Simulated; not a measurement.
Input

```yaml
crystal:
  lattice:
    - [5.8550598301, 0.0, 0.0]
    - [-2.927529915, 5.0706305535, 0.0]
    - [0.0, 0.0, 3.6565020618]
  atoms:
    - { symbol: "Y", position: [1.0, 0.0, 1.0] }
    - { symbol: "Y", position: [0.3333333333, 0.6666666667, 0.5] }
    - { symbol: "Y", position: [0.6666666667, 0.3333333333, 0.5] }
hamiltonian:
  xc: revpbe
  pseudopotentials:
    kind: paw
    paw:
      "Y": "pseudopotentials/Y.paw"
basis:
  ecutwfc: 420
  fft_grid_basis: typed
kpoints:
  mp_grid: { grid: [7, 7, 10], shift: [0, 0, 0] }
magnetization:
  spin_polarized: false
scf:
  occupations: { method: fermi_dirac, width: 0.1 }
  lower_state_search: "off"
output:
  stress: true
```

Terminal output

```
Engine: dft, aarch64-unknown-linux-gnu
Pseudopotentials: kind: paw
Pseudopotential: Y, paw, valence charge 11, recommended cutoff 420 eV (normal) 
Functional definition: revPBE
  parameter kappa = 1.245
  parameter beta = 0.06672455060314922
  exchange = pbe_x(kappa = kappa, mu = beta*pi^2/3)
  correlation = pbe_c(beta = beta)
Crystal: 3 atoms, lattice volume = 108.557 Å³
Basis set: ecut = 420 eV, 2125 PW (Γ)
Bands: 21, of which v1, the nominal top of the filled ones, is band 17 counted from 1 (16 counted from 0)
Symmetry: 24 space group operations
Space group: P6/mmm (ITA 191), of the structure as read, at distance tolerance 4.8e-5 Å
k-points: 48 of 490
Non-local potential: Y, projectors of the file, l = 0: 3, l = 1: 2, l = 2: 2, l = 3: 1
PAW form: soft (Blöchl's): semilocal exchange-correlation on the pseudo side does not see the compensation charge
PAW frozen core: Y, regenerated for the run's functional, and the local potential with it (the file was generated under x = pbe(κ = 0.804, μ = 0.2195149727645171), c = pbe(β = 0.06672455060314922))
PAW one-centre angular grid: Y, 590 points (default); XC on 64 Gauss nodes
Initial density: superposition of atomic densities (neutral atoms: chi_scale 0, normalization atom), corrected by the library's trained network
Initial wavefunctions: pseudopotential atomic-orbital guess
Functional: x = revpbe(κ = 1.245, μ = 0.2195149727645171), c = pbe(β = 0.06672455060314922)
SCF iter   1: F=—  HF=-11560.358725 eV  |F-HF|=—  |Δ(HF+E_count)|=         —  Δρ=2.90e-3  dr2=1.05e-2  ethr=1.77e-3  ⟨swp⟩=4.3  Hψ=4219  notcnv=0
SCF iter   2: F=—  HF=-11560.359641 eV  |F-HF|=—  |Δ(HF+E_count)|=   9.16e-4  Δρ=1.81e-3  dr2=3.84e-3  ethr=3.19e-5  ⟨swp⟩=1.9  Hψ=1803  notcnv=0
SCF iter   3: F=—  HF=-11560.360990 eV  |F-HF|=—  |Δ(HF+E_count)|=   1.35e-3  Δρ=3.71e-4  dr2=2.15e-4  ethr=1.16e-5  ⟨swp⟩=2.8  Hψ=1647  notcnv=0
SCF iter   4: F=—  HF=-11560.360993 eV  |F-HF|=—  |Δ(HF+E_count)|=   2.91e-6  Δρ=7.60e-5  dr2=3.88e-6  ethr=6.51e-7  ⟨swp⟩=2.4  Hψ=1494  notcnv=0
SCF iter   5: F=—  HF=-11560.360997 eV  |F-HF|=—  |Δ(HF+E_count)|=   3.63e-6  Δρ=1.36e-5  dr2=1.72e-7  ethr=1.18e-8  ⟨swp⟩=2.2  Hψ=1439  notcnv=0
SCF iter   6: F=-11560.360997 eV  HF=-11560.360997 eV  |F-HF|=1.13e-9  |Δ(HF+E_count)|=   1.74e-7  Δρ=2.83e-6  dr2=1.01e-8  ethr=3.03e-10  ⟨swp⟩=4.0  Hψ=3115  notcnv=0
SCF 1 converged in 6 iterations: F = -11560.360997 eV  dr2 = 1.01e-8
SCF converged after 6 iterations
Free energy (F): -11560.360997 eV
Harris-Foulkes:  -11560.360997 eV  (|F-HF|=1.13e-9)
Internal energy: -11560.153341 eV  (E = F + TS)
E sigma→0 (E₀):  -11560.257169 eV
Entropy (-TS):   -0.207655 eV (-69.218 meV/atom)
Fermi energy:    8.323019 eV
--- Per-component energies (eV) ---
  E_band       = -405.258458
  E_kinetic    = 908.394907
  E_local      = -1952.221249  (includes V_loc(G=0)·N_el)
  E_nonlocal   = 147.814969
  E_hartree    = 620.515776
  E_xc         = -517.545616
  E_vxc        = -592.598525  (∫ρ·V_xc dr)
  E_paw        = -8489.190617  (= ΣΔE_a)
  E_vpaw       = -157.677764  (= ΣTr[D̂ρ^β])
  E_aug_tail   = 0.000010  (compensation charges beyond the density's cutoff)
  E_ewald      = -2277.766367
  E_core_change = -0.155156  (= ΣΔE_core)
  E_smearing   = -0.207655  (= −TS)
  E_closure    = 0.000000  (closes the sum)
  Σ components = -11560.360997   (vs F -11560.360997, Δ=0.00e0)
--- Stress (GPa, compression-positive) ---
       -2.578291      -0.000000       0.000000
       -0.000000      -2.578291       0.000000
        0.000000       0.000000      -2.447842
  P = ⅓ Tr σ = -2.5348 GPa (-25.348 kbar)
```

Command:

```sh
dft run input.yaml --threads 2 --pin off --max-ram 5120MiB --backend cpu --events-out ev --progress --plain --runs-dir out
```

On 2 threads of Arm Neoverse V2 (shared host) this took about 2.3 s of wall time and 4.4 s of CPU time.
